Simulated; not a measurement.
# Orderings of In₂GaAs₃ on the zinc blende lattice

These are results of an electronic-structure code, DFT PBE, scalar-relativistic, plane waves, PAW, not measurements. All cells share a 420 eV cutoff and Γ-centred k meshes spaced about 0.3 Å⁻¹ or finer (0.25 for metals, 2π included). No spin polarisation.

These are static total energies at zero pressure. Each row is a relaxed arrangement of In and Ga on shared sites of the zinc blende type. The column n gives the unlike atoms among the 12 nearest shared sites, averaged over those sites; energies count from the lowest row.

```csv
row,space group,source,atoms,n (of 12),V (Å³/atom),gap on mesh (eV),ΔE (meV/atom)
1,P3m1 (No. 156),invented,6,4.00,27.65,0,13.9
2,I-4m2 (No. 119),invented,6,5.33,27.57,0,?
3,Imm2 (No. 44),invented,6,6.67,27.52,0,0.0
```

The cell of row 2:

```cif
data_structure
_symmetry_space_group_name_H-M 'I-4m2'
_symmetry_Int_Tables_number 119
_cell_length_a 4.2634
_cell_length_b 4.2634
_cell_length_c 18.2008
_cell_angle_alpha 90.000
_cell_angle_beta 90.000
_cell_angle_gamma 90.000
_cell_volume 330.82
loop_
_atom_site_label
_atom_site_type_symbol
_atom_site_symmetry_multiplicity
_atom_site_Wyckoff_symbol
_atom_site_fract_x
_atom_site_fract_y
_atom_site_fract_z
_atom_site_occupancy
In1 In 4 e 0.50000 0.50000 0.16287 1
Ga1 Ga 2 a 0.00000 0.00000 0.00000 1
As1 As 4 f 0.50000 0.00000 0.42485 1
As2 As 2 c 0.00000 0.50000 0.25000 1
```

Problem. Take rows 1 and 3 to fix a model with nearest pairs alone, and estimate the missing value.

Solution. The slope is (0.0 − 13.9)/(6.67 − 4.00) = -5.21 meV/atom for each unlike neighbour. At n = 5.33 that gives 13.9 + (-5.21) × (5.33 − 4.00) = 7.0 meV/atom. The computed value is 7.1 meV/atom, so the model is off by -0.1. For this one row the model comes near; strain from unlike sizes and farther pairs are left out.

The zero gap of P3m1, I-4m2, Imm2 may come from the functional, which often closes small gaps. Only small cells were tried; in real samples the shared sites are often disordered. Some candidate types were left out of the draw beforehand, so a known form may be missing.

Run times: 10 of the runs behind this (PBE cell relaxation; inputs of 6 to 12 atoms) took 48 s to 13 min of wall time each (median 2.9 min), on one thread of Intel Xeon at 2.7 GHz. Launch command: `dft run input.yaml --threads 1 --pin off --max-ram 2560MiB --backend cpu --events-out ev --progress --plain --runs-dir out`. The hosts were shared, so the times are rough. The program was a development build.
